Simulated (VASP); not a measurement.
# AlNi: relaxation of the cell

AlNi, Pm-3m (no. 221), 2 atoms in the cell. PBE; PAW potentials Ni_sv_GW, Al_GW (PBE set).

What the run is for: choice of potentials; Relaxation passes: 2.

## Input

INCAR.step1:
```
GGA = PE
ISPIN = 2
MAGMOM = 1 0
LORBIT = 11
ISMEAR = 1
SIGMA = 0.1
LWAVE = False
LCHARG = False
NSW = 60
PREC = Accurate
LASPH = True
LREAL = False
ALGO = Normal
EDIFF = 1E-7
NELM = 200
GGA_COMPAT = False
IBRION = 2
ISIF = 3
EDIFFG = -0.005
NELMIN = 4
ENCUT = 590
LMAXMIX = 4
```

INCAR.step3, as INCAR.step1 but for:
```
- NSW = 60
- IBRION = 2
- ISIF = 3
- EDIFFG = -0.005
- NELMIN = 4
+ ISIF = 2
```

KPOINTS:
```
k-points
0
Gamma
  11 11 11
```

POSCAR.step1:
```
AlNi
1.0
    2.8810000000      0.0000000000      0.0000000000
    0.0000000000      2.8810000000      0.0000000000
    0.0000000000      0.0000000000      2.8810000000
Ni Al
1 1
Direct
    0.5000000000      0.5000000000      0.5000000000
    0.0000000000      0.0000000000      0.0000000000
```

Commands (each step's output is kept before the next begins):
```
cat potpaw_PBE.64/Ni_sv_GW/POTCAR potpaw_PBE.64/Al_GW/POTCAR > POTCAR
cp INCAR.step1 INCAR
cp POSCAR.step1 POSCAR
mpirun -np 1 vasp_std > vasp.out
cp CONTCAR POSCAR
mpirun -np 1 vasp_std > vasp.out
cp CONTCAR POSCAR
cp INCAR.step3 INCAR
mpirun -np 1 vasp_std > vasp.out
```

## Result

- Volume (A^3): 23.942
- Pressure left (GPa): -0.08
- Ionic steps: 8
- SCF steps in all: 78

Ionic steps (each pass sets up its plane waves anew for its first cell):

| Pass | Step | Energy (eV) | Volume (A^3/atom) | Pressure (GPa) | SCF steps |
|---|---|---|---|---|---|
| 1 | 1 | -11.47756 | 11.9564 | 0.11 | 15 |
| 1 | 2 | -11.47759 | 11.9711 | 0.05 | 7 |
| 2 | 3 | -11.47800 | 11.9711 | -0.09 | 15 |
| 2 | 4 | -11.47798 | 11.9598 | 0.24 | 7 |
| 2 | 5 | -11.47800 | 11.9695 | 0.07 | 7 |
| 2 | 6 | -11.47800 | 11.9702 | 0.09 | 4 |
| 2 | 7 | -11.47800 | 11.9707 | 0.08 | 4 |
| 2 | 8 | -11.47800 | 11.9709 | 0.06 | 4 |

The volume after each pass is 11.9711, 11.9709 A^3/atom.

VASP 6.6.1 took 286 s on 1 core (Intel Xeon Platinum 8259CL @ 2.50GHz (Skylake/Cascade Lake)), a shared host.
